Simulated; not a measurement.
# Sn₄P under compression: one row to predict

The structure comes from a proposed guess, relaxed at this level; another structure or a mixture of phases may lie lower.

All numbers below come from an electronic-structure code, DFT PBE, scalar-relativistic, plane waves, PAW. The final run on the 5-atom cell used 420 eV, a Γ-centred 12×12×4 mesh, 0.10 eV smearing and no spin polarisation.

```
Sn P
1.0
     4.08215    0.00000    0.00000
    -2.04107    3.53524    0.00000
     0.00000    0.00000    9.33693
Sn P
4 1
Direct
  0.66667 0.33333 0.83390
  0.33333 0.66667 0.16610
  0.66667 0.33333 0.40187
  0.33333 0.66667 0.59813
  0.00000 0.00000 0.00000
```

The cell was set to several volumes, with shape and atoms relaxed at each where symmetry leaves them free. Pressure is positive in compression, and energies count from the lowest row. No row has a gap on its mesh.

| row | V (Å³/atom) | P (GPa) | ΔE (meV/atom) |
| --- | --- | --- | --- |
| 1 | 23.715 | 7.71 | 71.5 |
| 2 | 24.524 | ? | ? |
| 3 | 25.332 | 3.32 | 15.6 |
| 4 | 26.140 | 1.51 | 3.6 |
| 5 | 26.949 | 0.04 | 0.0 |
| 6 | 27.757 | -1.18 | 3.0 |
| 7 | 28.566 | -2.21 | 11.7 |
| 8 | 29.644 | -3.24 | 30.4 |

**Question.** Find B = −V·ΔP/ΔV from rows 4 and 6 and from rows 1 and 3, and from the two its slope B′ and its value B0 at zero pressure.

**Answer.** Rows 4 and 6 give −(26.140 + 27.757)/2 × (-1.18 − (1.51))/(27.757 − 26.140) = 44.8 GPa at a mean pressure of 0.17 GPa. Rows 1 and 3 give −(23.715 + 25.332)/2 × (3.32 − (7.71))/(25.332 − 23.715) = 66.6 GPa at a mean pressure of 5.51 GPa. So B′ = (66.6 − 44.8)/(5.51 − (0.17)) = 4.08 and B0 = 44.8 − 4.08 × (0.17) = 44.1 GPa. A third-order Birch–Murnaghan fit to all the energies gives B0 = 44.8 GPa and B′ = 5.3.

**Question.** Estimate the pressure and energy of row 2.

**Answer.** From row 5, V0 = 26.949 × (1 + (0.04)/44.1) = 26.973 Å³/atom. Murnaghan's form P = (B0/B′)·[(V0/V)^B′ − 1] gives (44.1/4.08) × [(26.973/24.524)^4.08 − 1] = 5.13 GPa; the computed pressure is 5.47 GPa, so the estimate is off by -0.34 GPa. The work of compression from row 3, with the mean of the two pressures, gives ΔE = 15.6 + (5.13 + 3.32)/2 × (25.332 − 24.524)/160.2 × 1000 = 36.9 meV/atom (1 eV/Å³ = 160.2 GPa); the computed value is 37.8 meV/atom.

The cell is a metal run without spin; a magnetic state may lie lower. All volumes keep the k mesh of the relaxed cell. A later test with randomly moved atoms came back to the same energy, though modes that don't fit the test's cell weren't probed.

Wall time of the runs with 5 atoms in the input, where recorded: PBE cell relaxation (2 runs), 14 to 81 s each; PBE fixed-volume relaxation (7 runs), 56 s to 2 min each. They ran on one thread of Intel Xeon at 2.7 GHz. Launch command: `dft run input.yaml --threads 1 --pin off --max-ram 2560MiB --backend cpu --events-out ev --progress --plain --runs-dir out`. Each time covers all that its run computed. The hosts were shared, and the program was a development build.
